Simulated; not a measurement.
This VSe₂ structure is the end of a relaxation. The cell was found from a structure generator's guess, not taken from experiment.

Level of theory: DFT PBE, scalar-relativistic, plane waves, PAW. Cutoff 420 eV, Γ-centred mesh, Gaussian smearing, collinear spin.

```cif
data_structure
_symmetry_space_group_name_H-M 'P 1'
_symmetry_Int_Tables_number 1
_cell_length_a 4.2751
_cell_length_b 4.2751
_cell_length_c 3.3505
_cell_angle_alpha 90.000
_cell_angle_beta 90.000
_cell_angle_gamma 90.000
_cell_volume 61.24
loop_
_atom_site_label
_atom_site_type_symbol
_atom_site_fract_x
_atom_site_fract_y
_atom_site_fract_z
_atom_site_occupancy
V1 V 0.50000 0.50000 0.50000 1
Se1 Se 0.00000 0.50000 0.00000 1
Se2 Se 0.50000 0.00000 0.00000 1
```

The zero of energy is the elements' standard structures at the same level; no fitted shifts are applied.

Task: Find its symmetry and describe it.

Result: P4/mmm (No. 123). Conventional cell: a = 4.275 Å, c = 3.351 Å. V is surrounded by 8 Se at 2.72 Å and 2 V at 3.35 Å; Se has 4 V at 2.72 Å, 4 Se at 3.02 Å and 2 Se at 3.35 Å.

Task: How far does it lie from the elements in energy?

Result: −0.06 eV/atom. Whether it is stable depends on the other phases of the system, which aren't compared here.

Task: Is it a metal?

Result: Yes, bands cross the Fermi level on the 12×12×14 mesh.

Task: Which magnetic moments does it keep?

Result: 0.74 μB per atom net, the space between the atoms included; by site: V 2.1 μB.

The last run used collinear spin, a 12×12×14 mesh (in the run's order of axes) for its 3-atom cell and Gaussian smearing of 0.10 eV. No Hubbard U is applied to the 3d shell of V. The reference form of Se is held partly by dispersion forces, which this level lacks. Another magnetic order may lie lower. Symmetry constrained the relaxation, so the result can be a saddle point.

Wall-clock times with 3 atoms in the input, where recorded: PBE single point, 7.3 s; PBE cell relaxation (3 runs), 21 s to 4.7 min each. They ran on one thread of Arm Neoverse V1. Launch command: `dft run input.yaml --threads 1 --pin off --max-ram 2048MiB --backend cpu --events-out ev --progress --plain --runs-dir out`. This isn't a like-for-like benchmark. The hosts were shared with other jobs. The program was a development build.
